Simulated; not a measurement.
LuN, DFT, PBEsol, all-electron LAPW, scalar-relativistic, run on 1 thread of Arm Neoverse V1 on a shared host.

The structure comes from a relaxation in the same program, started in the WC type, and has space group P-6m2. Whether it is a known phase or the ground state wasn't checked.

Command: `dft run input.yaml --threads 1 --pin off --max-ram 2048MiB --backend cpu --events-out ev --progress --plain --runs-dir out`

```yaml
crystal:
  lattice:
    - [3.270251094, 0.0, 0.0]
    - [-1.635125547, 2.8321205242, 0.0]
    - [0.0, 0.0, 2.9804063824]
  atoms:
    - { symbol: Lu, position: [0.0, 0.0, 0.0] }
    - { symbol: "N", position: [0.3333333333, 0.6666666667, 0.5] }
kpoints:
  mp_grid: { grid: [13, 13, 11] }
  band_path:
    path:
      - [0.0, 0.0, 0.0]
      - [0.5, 0.0, 0.0]
      - [0.3333333333, 0.3333333333, 0.0]
      - [0.0, 0.0, 0.0]
      - [0.0, 0.0, 0.5]
      - [0.5, 0.0, 0.5]
      - [0.3333333333, 0.3333333333, 0.5]
      - [0.0, 0.0, 0.5]
      - [0.5, 0.0, 0.5]
    npoints: 5
scf:
  occupations: { method: fermi_dirac, width: 0.05 }
hamiltonian:
  xc: pbesol
  pseudopotentials: { kind: all_electron, lapw: { basis_error: 0.00025 } }
output:
  forces: true
  stress: true
  eigenvalues: true
```

Task: How large is the problem that the program sets up?

Result: 126 irreducible k-points, 405 plane waves at Γ, 29 bands.

Task: Estimate the wall time and the peak memory.

Result: 78 s of wall time for 10 SCF iterations, with a peak of 0.53 GiB. Times on shared machines scatter by tens of per cent.

Task: And the same cell and mesh by PAW with the default files, asked for forces, stress, eigenvalues, efg and the same band path, on the same hardware?

Result: 12 s, peak memory 0.41 GiB.
